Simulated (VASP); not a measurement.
# Cr (P3_121) in VASP: further runs

One crystal, Cr, is run at these levels: PBEsol; tasks: relaxation of cell and atoms, single point.

Program: VASP 6.6.1. These are calculated values, not measurements. Logs are shortened: lines on timing, memory, paths and dates and some standing lists are left out, and cuts for length are marked.

## 1. The crystal as given

Symmetry: P3_121, No. 152, trigonal system. The conventional cell has a = 3.441 Å, b = 3.441 Å, c = 3.904 Å, α = 90.00°, β = 90.00°, γ = 120.00°. Cr (site symmetry 2) has 2 Cr at 1.87 Å as nearest neighbours.

The cell was built by a generator and needn't be a form met in nature.

## 2. Relaxation of cell and atoms, PBEsol

Input file INCAR:

```
PREC = Accurate
ENCUT = 600
EDIFF = 1E-7
ISMEAR = 0
SIGMA = 0.1
LREAL = F
LASPH = T
NELM = 100
ALGO = Fast
ISIF = 3
LWAVE = F
LCHARG = F
GGA = PS
IBRION = 2
NSW = 90
EDIFFG = -0.04
```

Input file KPOINTS:

```
Automatic mesh
0
Gamma
  6 6 4
```

Input file POSCAR:

```
Cr
1.0
    3.4412579625      0.0000000000      0.0000000000
   -1.7206289813      2.9802168165      0.0000000000
    0.0000000000      0.0000000000      3.9042223541
Cr
3
Direct
    0.2254000000      0.0000000000      0.3333333333
    0.0000000000      0.2254000000      0.6666666667
    0.7746000000      0.7746000000      0.0000000000
```

Potentials or basis: VASP PAW PBE potentials, release 64 (Cr_pv).

Launch:

```
$ cat potpaw_PBE.64/Cr_pv/POTCAR > POTCAR
$ mpirun -np 1 vasp_std > vasp.out
```

OUTCAR:

```text
PREC = Accurate
   ENCUT = 600
   EDIFF = 1E-7
   ISMEAR = 0
   LREAL = F
   LASPH = T
   NELM = 100
   ISIF = 3
   GGA = PS
   IBRION = 2
   NSW = 90
   EDIFFG = -0.04

 ion  position               nearest neighbor table
   1  0.225  0.000  0.333-   3 1.87   2 1.87   3 2.71   3 2.71   2 2.71   2 2.71   2 2.93   3 2.93

   2  0.000  0.225  0.667-   3 1.87   1 1.87   3 2.71   3 2.71   1 2.71   1 2.71   1 2.93   3 2.93

   3  0.775  0.775  0.000-   1 1.87   2 1.87   2 2.71   1 2.71   1 2.71   2 2.71   1 2.93   2 2.93

  LATTYP: Found a hexagonal cell.
 ALAT       =     3.4412579625
 C/A-ratio  =     1.1345334749

  Lattice vectors:

 A1 = (   3.4412579625,   0.0000000000,   0.0000000000)
 A2 = (  -1.7206289813,   2.9802168165,   0.0000000000)
 A3 = (   0.0000000000,   0.0000000000,   3.9042223541)

Analysis of symmetry for initial positions (statically):
=====================================================================
 Subroutine PRICEL returns:
 Original cell was already a primitive cell.

 Routine SETGRP: Setting up the symmetry group for a
 hexagonal supercell.

 Subroutine GETGRP returns: Found  6 space group operations
 (whereof  2 operations were pure point group operations)
 out of a pool of 24 trial point group operations.

The static configuration has the point symmetry C_2 .
 The point group associated with its full space group is D_3 .

Analysis of symmetry for dynamics (positions and initial velocities):
=====================================================================
 Subroutine PRICEL returns:
 Original cell was already a primitive cell.

 Routine SETGRP: Setting up the symmetry group for a
 hexagonal supercell.

 Subroutine GETGRP returns: Found  6 space group operations
 (whereof  2 operations were pure point group operations)
 out of a pool of 24 trial point group operations.

The dynamic configuration has the point symmetry C_2 .
 The point group associated with its full space group is D_3 .

 Subroutine INISYM returns: Found  6 space group operations
 (whereof  2 operations are pure point group operations),
 and found     1 'primitive' translations

----------------------------------------------------------------------------------------

                                     Primitive cell

  volume of cell :      40.0405

  direct lattice vectors                    reciprocal lattice vectors
     3.441257962  0.000000000  0.000000000     0.290591409  0.167773028  0.000000000
    -1.720628981  2.980216817  0.000000000     0.000000000  0.335546056  0.000000000
     0.000000000  0.000000000  3.904222354     0.000000000  0.000000000  0.256132953

  length of vectors
     3.441257962  3.441257963  3.904222354     0.335546056  0.335546056  0.256132953

  position of ions in fractional coordinates (direct lattice)
     0.225400000  0.000000000  0.333333333
     0.000000000  0.225400000  0.666666667
     0.774600000  0.774600000  0.000000000

  ion indices of the primitive-cell ions
   primitive index   ion index
                 1           1
                 2           2
                 3           3

----------------------------------------------------------------------------------------

 KPOINTS: Automatic mesh

Automatic generation of k-mesh.
 Grid dimensions read from file:
 generate k-points for:    6    6    4

 Generating k-lattice:

  Cartesian coordinates                     Fractional coordinates (reciprocal lattice)
     0.048431901  0.027962171  0.000000000     0.166666667  0.000000000  0.000000000
     0.000000000  0.055924343  0.000000000     0.000000000  0.166666667  0.000000000
     0.000000000  0.000000000  0.064033238     0.000000000  0.000000000  0.250000000

  Length of vectors
     0.055924343  0.055924343  0.064033238

  Shift w.r.t. Gamma in fractional coordinates (k-lattice)
     0.000000000  0.000000000  0.000000000

 Subroutine IBZKPT returns following result:
 ===========================================

 Found     24 irreducible k-points:

 Following reciprocal coordinates:
            Coordinates               Weight
  0.000000  0.000000  0.000000      1.000000
  0.166667 -0.000000  0.000000      6.000000
  0.333333  0.000000  0.000000      6.000000
  0.500000  0.000000  0.000000      3.000000
  0.166667  0.166667  0.000000      6.000000
  0.333333  0.166667  0.000000     12.000000
[... 16 lines left out ...]
  0.333333  0.166667  0.500000     12.000000
  0.333333  0.333333  0.500000      2.000000
   k-points           NKPTS =     24   k-points in BZ     NKDIM =     24   number of bands    NBANDS=     22
   number of dos      NEDOS =    301   number of ions     NIONS =      3
   total plane-waves  NPLWV =  25088
   dimension x,y,z NGX =    28 NGY =   28 NGZ =   32
   dimension x,y,z NGXF=    56 NGYF=   56 NGZF=   64
   ions per type =               3
   NGX,Y,Z   is equivalent  to a cutoff of  13.53, 13.53, 13.63 a.u.
   NGXF,Y,Z  is equivalent  to a cutoff of  27.05, 27.05, 27.25 a.u.
 SYSTEM =  unknown system
   PREC   = accura    normal or accurate (medium, high low for compatibility)
   ISTART =      0    job   : 0-new  1-cont  2-samecut
   ICHARG =      2    charge: 1-file 2-atom 10-const
   ISPIN  =      1    spin polarized calculation?
   LNONCOLLINEAR =      F non collinear calculations
   LSORBIT =      F    spin-orbit coupling
   LASPH  =      T    aspherical Exc in radial PAW
   ENCUT  =  600.0 eV  44.10 Ry    6.64 a.u.   6.87  6.87  7.80*2*pi/ulx,y,z
   NELM   =    100;   NELMIN=  2; NELMDL= -5     # of ELM steps
   EDIFF  = 0.1E-06   stopping-criterion for ELM
   LREAL  =      F    real-space projection
   EDIFFG = -.4E-01   stopping-criterion for IOM
   NSW    =     90    number of steps for IOM
   IBRION =      2    ionic relax: 0-MD 1-quasi-New 2-CG
   NFREE  =      1    steps in history (QN), initial steepest desc. (CG)
   ISIF   =      3    stress and relaxation
   ISYM   =      2    0-nonsym 1-usesym 2-fastsym
   POTIM  = 0.5000    time-step for ionic-motion
   TEBEG  =    0.0;   TEEND  =   0.0 temperature during run
   PSTRESS=    0.0 pullay stress
   NELECT =      36.0000    total number of electrons
   NUPDOWN=      -1.0000    fix difference up-down
   EMIN   =  10.00;   EMAX   =-10.00  energy-range for DOS
   EFERMI =   0.00;   METHOD = LEGACY
   ISMEAR =     0;   SIGMA  =   0.10  broadening in eV -4-tet -1-fermi 0-gaus
   EFERMI_NEDOS =   21; number of points for ismear=-14 and -15
   IALGO  =     68    algorithm
   IMIX   =      4    mixing-type and parameters
     AMIX     =   0.40;   BMIX     =  1.00
     AMIX_MAG =   1.60;   BMIX_MAG =  1.00
  volume/ion in A,a.u.               =      13.35        90.07
  Fermi-wavevector in a.u.,A,eV,Ry     =   1.580068  2.985896 33.968509  2.496615
  Thomas-Fermi vector in A             =   2.680352
   LORBIT       =      0    0 simple, 1 ext, 2 COOP (PROOUT), +10 PAW based schemes
   GGA     = PS    functional components
   LHFCALC =     F    Hartree Fock is set to
   AEXX    =    0.0000 exact exchange contribution
   IVDW    =     0    specifies the selected vdW correction
   LEPSILON=     F    determine dielectric tensor
   LRPA    =     F    only Hartree local field effects (RPA)
 conjugate gradient relaxation of ions
 non-spin polarized calculation
 RMM-DIIS sequential band-by-band and
 Gauss-broadening in eV      SIGMA  =   0.10
  energy-cutoff  :      600.00
  volume of cell :       40.04
 maximum number of plane-waves:      1356
   NGX = 13   NGY = 13   NGZ = 15

--------------------------------------- Ionic step        1  -------------------------------------------

 number of electron      36.0000003 magnetization

 Free energy of the ion-electron system (eV)
  ---------------------------------------------------
  ext. energy  EPLUGINS =         0.00000000
  ---------------------------------------------------
  free energy    TOTEN  =       -25.16475436 eV

  energy without entropy =      -25.14407452  energy(sigma->0) =      -25.15441444

------------------------ aborting loop because EDIFF is reached ----------------------------------------

  FORCE on cell =-STRESS in cart. coord.  units (eV):
  Direction    XX          YY          ZZ          XY          YZ          ZX
  --------------------------------------------------------------------------------------
  -------------------------------------------------------------------------------------
  Total        3.7151518      3.7151518      8.1304660     -0.0000000      0.0000000      0.0000000
  in kB      148.6577370    148.6577370    325.3317046     -0.0000000      0.0000000      0.0000000
  external PRESSURE =     207.5490596 kB  Pullay stress =       0.0000000 kB
[... 92 lines left out ...]
  FREE ENERGIE OF THE ION-ELECTRON SYSTEM (eV)
  ---------------------------------------------------
  free  energy   TOTEN  =       -26.3563523349 eV

  energy  without entropy=      -26.3296697844  energy(sigma->0) =      -26.34301106

 E-fermi :   9.9524     XC(G=0): -13.3767

 val. band max:        9.9190095754   @ k =   0.0000   0.1667   0.2500
 cond. band min:       9.9653539541   @ k =   0.1667   0.1667   0.5000
 fundamental gap:      0.0463443787
 Fermi energy:         9.9523585604

 k-point     1 :       0.0000    0.0000    0.0000
  band No.  band energies     occupation
      1     -33.6004      2.00000
      2     -33.1792      2.00000
      3     -33.1792      2.00000
      4     -32.7464      2.00000
      5     -32.7464      2.00000
      6     -32.6033      2.00000
[... 574 lines left out ...]
      6     -32.6596      2.00000
[... 14 lines left out ...]
     21      11.3004      0.00000
     22      12.2342      0.00000

[... ionic steps 4 to 23 ...]

--------------------------------------- Ionic step       24  -------------------------------------------

 number of electron      36.0000001 magnetization

------------------------ aborting loop because EDIFF is reached ----------------------------------------

  FORCE on cell =-STRESS in cart. coord.  units (eV):
  Direction    XX          YY          ZZ          XY          YZ          ZX
  --------------------------------------------------------------------------------------
  -------------------------------------------------------------------------------------
  Total        0.0423739      0.0423739     -0.0546084     -0.0000000      0.0000000     -0.0000000
  in kB        2.0368319      2.0368319     -2.6249214     -0.0000000      0.0000000     -0.0000000
  external PRESSURE =       0.4829142 kB  Pullay stress =       0.0000000 kB
[... 59 lines left out ...]
  energy  without entropy=      -30.6518518171  energy(sigma->0) =      -30.65688888

--------------------------------------- Ionic step       26  -------------------------------------------

 number of electron      36.0000001 magnetization

 Free energy of the ion-electron system (eV)
  ---------------------------------------------------
  ext. energy  EPLUGINS =         0.00000000
  ---------------------------------------------------
  free energy    TOTEN  =       -30.66205826 eV

  energy without entropy =      -30.65188052  energy(sigma->0) =      -30.65696939

 E-fermi :  11.4417     XC(G=0): -14.0607

 val. band max:       11.3871639718   @ k =   0.3333   0.0000   0.5000
 cond. band min:      11.4973452509   @ k =   0.3333   0.0000   0.5000
 fundamental gap:      0.1101812791
 Fermi energy:        11.4417407724

 k-point     1 :       0.0000    0.0000    0.0000
  band No.  band energies     occupation
      1     -31.8217      2.00000
      2     -31.8216      2.00000
      3     -31.8216      2.00000
      4     -31.8214      2.00000
      5     -31.2880      2.00000
      6     -31.2880      2.00000
[... 619 lines left out ...]
  FREE ENERGIE OF THE ION-ELECTRON SYSTEM (eV)
  ---------------------------------------------------
  free  energy   TOTEN  =       -30.6620582608 eV

  energy  without entropy=      -30.6518805166  energy(sigma->0) =      -30.65696939

 reached required accuracy - stopping structural energy minimisation
```

Wall time 7 min (1 thread of Intel Xeon 6975P-C (Granite Rapids), shared host); peak memory 0.18 GiB.

What came out:

| Item | Value |
| --- | --- |
| Free energy | -30.6621 eV |
| Relaxed volume | 11.11 Å³/atom |
| Relaxed cell | a = 3.929 Å, b = 3.929 Å, c = 2.493 Å, α = 90.00°, β = 90.00°, γ = 120.00° |
| Space group after relaxing (to 0.05 Å) | R-3m (No. 166) |
| Energy gained by relaxing | 1832.4 meV/atom |
| Ionic steps | 26 |
| Pressure after relaxing | 0.1 GPa |
| Band gap on the k mesh | none (metal or under the smearing width) |

The path:
```tsv
step	energy change (eV)	largest force (eV/Å)	pressure (GPa)	volume (Å³)
1	0.0000	5.7495	20.75	40.04
2	-0.3606	0.2184	-33.36	50.85
3	-1.1916	1.3643	-18.54	44.77
4	-2.2642	0.8969	-5.07	38.14
5	-2.3881	0.6301	6.03	35.90
6	-2.3892	0.5689	8.13	35.56
7	-2.7365	0.4250	1.92	36.08
8	-2.8788	2.0366	0.20	36.58
9	-3.0489	2.2556	-1.40	36.80
10	-3.3553	2.5636	-3.34	37.06
11	-3.5595	2.5505	1.42	36.70
12	-3.5880	2.6296	-2.10	36.99
13	-3.9280	2.4846	-4.39	36.76
14	-4.7483	1.9940	-9.44	35.99
15	-4.9176	0.3340	-0.07	34.00
16	-5.2174	1.0899	-10.56	35.13
17	-5.2416	0.6616	-8.90	34.81
18	-5.4020	0.1334	8.06	32.54
19	-5.4048	0.0176	5.71	32.79
20	-5.4857	0.1908	-1.61	33.51
21	-5.4877	0.2249	-2.78	33.66
22	-5.4949	0.1355	1.56	33.15
23	-5.4952	0.1511	0.81	33.24
24	-5.4970	0.0522	0.05	33.33
25	-5.4972	0.0197	-0.23	33.36
26	-5.4973	0.0014	0.10	33.32
```

Final structure:
```
Cr
1.0
     3.92875    0.00000    0.00000
    -1.96437    3.40239    0.00000
     0.00000    0.00000    2.49256
Cr
3
Cartesian
  -0.6549 3.4024 0.8309
  3.2740 1.1341 1.6617
  1.3096 2.2683 0.0000
```

Caveat: the k mesh is coarse (spacing up to 0.40 Å⁻¹), so the values aren't converged; the volume moved by over 15 % at a fixed basis, so the end points are rough; the PAW data sets were made with another functional, which shifts forces and pressure a little; the run has no spin polarisation. Spin polarisation is off, so any magnetic state and its effect on volume and gap are missing.

(Part 1 of 2 ends here.)
